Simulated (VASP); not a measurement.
**VASP 6.6.1 run: BaF$_{2}$**

INCAR

```
LWAVE = .FALSE.
LASPH = .TRUE.
ENCUT = 520
ISYM = -1
LCHARG = .FALSE.
PREC = Accurate
ISPIN = 2
NELM = 62
GGA = PE
LREAL = .FALSE.
SIGMA = 0.02
NBANDS = 19
IBRION = -1
ISIF = 2
NSW = 0
MAGMOM = 2 -2 2
EDIFF = 1E-7
ISMEAR = -1
```

KPOINTS

```
KPOINTS created by Atomic Simulation Environment
0
Gamma
4 4 4
0 0 0
```

POSCAR

```
Ba F
 1.0000000000000000
    -0.0000000000000000    3.0971637717855955    3.0971637717855955
     3.0971637717855955    0.0000000000000000    3.0971637717855955
     3.0971637717855955    3.0971637717855955   -0.0000000000000000
 Ba  F
   1   2
Cartesian
  0.0000000000000000 -0.0000000000000000  0.0000000000000000
  1.5485818858927978  1.5485818858927978  1.5485818858927978
  4.6457456576783942  4.6457456576783942  4.6457456576783942
```

The recommended PBE PAW datasets give the neutral cell 24 valence electrons.

Command

```
mpirun -np 1 vasp_std
```

Q: How does this run end, and what does it give?

A: It converged. Results: pressure 2.5 GPa; magnetic moment of the cell 0.00 μB.

OSZICAR

```
N       E                     dE             d eps       ncg     rms          rms(c)
DAV:   1     0.149296236984E+03    0.14930E+03   -0.12972E+04  4864   0.118E+03
DAV:   2    -0.791670467825E+01   -0.15721E+03   -0.15236E+03  5994   0.262E+02
DAV:   3    -0.152026711738E+02   -0.72860E+01   -0.72571E+01  6339   0.578E+01
DAV:   4    -0.152992719106E+02   -0.96601E-01   -0.96511E-01  5791   0.630E+00
DAV:   5    -0.153017104175E+02   -0.24385E-02   -0.24384E-02  5783   0.753E-01    0.219E+01
DAV:   6    -0.168151246052E+02   -0.15134E+01   -0.84784E+00  5143   0.241E+01    0.616E+00
DAV:   7    -0.170698505319E+02   -0.25473E+00   -0.92278E-01  5054   0.673E+00    0.248E+00
DAV:   8    -0.170773250789E+02   -0.74745E-02   -0.56576E-02  5077   0.211E+00    0.127E+00
DAV:   9    -0.170987159483E+02   -0.21391E-01   -0.19353E-02  5008   0.135E+00    0.532E-01
DAV:  10    -0.171030952764E+02   -0.43793E-02   -0.28251E-03  5181   0.404E-01    0.137E-01
DAV:  11    -0.171052701690E+02   -0.21749E-02   -0.11189E-03  5029   0.222E-01    0.656E-02
DAV:  12    -0.171058516602E+02   -0.58149E-03   -0.48188E-04  5219   0.144E-01    0.198E-02
DAV:  13    -0.171058737357E+02   -0.22075E-04   -0.25200E-05  5541   0.364E-02    0.887E-03
DAV:  14    -0.171058812420E+02   -0.75064E-05   -0.56115E-06  5345   0.175E-02    0.421E-03
DAV:  15    -0.171058827697E+02   -0.15277E-05   -0.27143E-06  5469   0.115E-02    0.127E-03
DAV:  16    -0.171058827811E+02   -0.11390E-07   -0.22297E-07  5159   0.367E-03
   1 F= -.17105883E+02 E0= -.17105883E+02  d E =-.278769E-10  mag=    -0.0000
```

Standard output (part)

```
POSCAR found type information on POSCAR BaF
 POSCAR found :  2 types and       3 ions
 LDA part: xc-table for (Slater+PW92), standard interpolation
 POSCAR, INCAR and KPOINTS ok, starting setup
 WAVECAR not read
 entering main loop
```

On sound settings PBE gives a gap of 6.77 eV on its mesh and a pressure of 2.5 GPa for the intended cell.

Cost: the VASP run behind this (3 atoms in its input) took 2.4 min of wall time on one MPI rank of Intel Xeon Platinum 8488C. The host was shared with other jobs, which can slow a run.
